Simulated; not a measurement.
Ni, simple cubic: geometry optimisation

Level of theory: DFT, LDA (PW92), plane waves (420 eV) with PAW, scalar-relativistic. The PAW files were generated under PBE, with cores re-solved for the functional.

k-point mesh 14×14×14, Fermi-Dirac smearing 0.05 eV, starting moments 0.80 μB. Cell and atoms relax.

Starting structure:

```
CELL_PARAMETERS angstrom
2.27759 0.00000 0.00000
0.00000 2.27759 0.00000
0.00000 0.00000 2.27759
ATOMIC_POSITIONS crystal
Ni 0.00000 0.00000 0.00000
```

**Question.** What cell does the relaxation end in?

**Answer.** Pm-3m (spin ignored) with a = 2.260 Å; 11.54 Å³ per atom against 11.81 at the start (-2.3 %).

**Question.** How much energy does the relaxation gain?

**Answer.** 3.6 meV per atom.

**Question.** Which magnetic state does it end in?

**Answer.** ferromagnetic, net 0.47 μB per atom; moments 0.48 μB.

Timing: the run behind this took 11 s of wall time on 2 threads (processor not recorded). The program was a development build.
